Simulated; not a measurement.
# 4 guesses for Yb2Sn3 and where they end

All numbers below come from DFT PBE, scalar-relativistic, plane waves, PAW. All cells share a 420 eV cutoff and Γ-centred k meshes spaced about 0.3 Å⁻¹ or finer (0.25 for metals, 2π included). No spin polarisation in the final relaxations.

Each guess was relaxed in cell and atoms at zero pressure, within the symmetry of its start. Temperature and zero-point effects are left out. Coordination counts all near atoms (those within 1.25 times the shortest distance at each site; a plus sign parts nearer from farther groups; a slash parts the counts of unlike sites).

| guess | made from | start group | V start (Å³/atom) | end group | V end (Å³/atom) | coordination at the end | gap on mesh (eV) | E over the lowest end (meV/atom) |
| --- | --- | --- | --- | --- | --- | --- | --- | --- |
| 1 | random cell | P4mm | 30.3 | ? | ? | ? | ? | ? |
| 2 | random cell | P-62m | 26.6 | P6/mmm | 29.1 | Yb 6+6/12+2/20, Sn 9 | 0 | 27 |
| 3 | Al3Cu2 type | P-3m1 | 26.2 | P-3m1 | 29.9 | Yb 11, Sn 11/6+6 | 0 | 0 |
| 4 | Fe3Ge2 type | P-6m2 | 24.7 | P-6m2 | 30.0 | Yb 8/3+6, Sn 1+10/11 | 0 | 32 |

Guess 1 as it starts:

```cif
data_structure
_symmetry_space_group_name_H-M 'P 1'
_symmetry_Int_Tables_number 1
_cell_length_a 4.6293
_cell_length_b 4.6293
_cell_length_c 7.0712
_cell_angle_alpha 90.000
_cell_angle_beta 90.000
_cell_angle_gamma 90.000
_cell_volume 151.54
loop_
_atom_site_label
_atom_site_type_symbol
_atom_site_fract_x
_atom_site_fract_y
_atom_site_fract_z
_atom_site_occupancy
Yb1 Yb 0.00000 0.00000 0.22114 1
Yb2 Yb 0.50000 0.50000 0.94947 1
Sn1 Sn 0.50000 0.00000 0.14707 1
Sn2 Sn 0.00000 0.50000 0.14707 1
Sn3 Sn 0.00000 0.00000 0.85258 1
```

Q: Fill in the missing row: what does this guess relax into, and where does it rank?

A: It ends in space group P4mm (No. 99), with a = 4.473 Å, c = 7.961 Å, 31.9 Å³/atom and no gap. It lies 146 meV/atom over the lowest end, above guess 4 and so the highest of the set. Counting all near atoms, this end has Yb 5/8, Sn 9/10 and the lowest (guess 3) has Yb 11, Sn 11/6+6.

```yaml
crystal:
  lattice:
    - [4.47316, 0.00000, 0.00000]
    - [0.00000, 4.47316, 0.00000]
    - [0.00000, 0.00000, 7.96105]
  atoms:
    - { symbol: Yb, position: [0.00000, 0.00000, 0.43599] }
    - { symbol: Yb, position: [0.50000, 0.50000, 0.79744] }
    - { symbol: Sn, position: [0.50000, 0.00000, 0.12912] }
    - { symbol: Sn, position: [0.00000, 0.50000, 0.12912] }
    - { symbol: Sn, position: [0.00000, 0.00000, 0.82566] }
```

Energies over the elements count from the elements' standard structures at the same level, with no fitted energy shifts. The references include grey tin.

Q: Is the lowest end bound against the elements?

A: Yes: its formation energy is −0.38 eV/atom. It lies below the elements, which doesn't yet make it stable against other compounds or structures.

For metals, differences of a few meV/atom aren't resolved. The 4f shell of Yb is treated without a Hubbard U. The P-3m1 cell has imaginary phonons, to 29i cm⁻¹ on its k mesh, which in a cell without a gap can be an artefact. Without a clear test, and held by symmetry: P6/mmm, P-6m2 and P4mm. A lower structure may well exist outside this small set. Some candidate types were left out of the draw beforehand, so a known form may be missing.

Timing: 8 of the runs behind this (PBE cell relaxation; inputs of 5 to 10 atoms) took 15 s to 2.3 min of wall time each (median 88 s), on one thread of Intel Xeon 6975P-C (Granite Rapids). Launch command: `dft run input.yaml --threads 1 --pin off --max-ram 2560MiB --backend cpu --events-out ev --progress --plain --runs-dir out`. The hosts were shared, so the times are rough. The program was a development build.
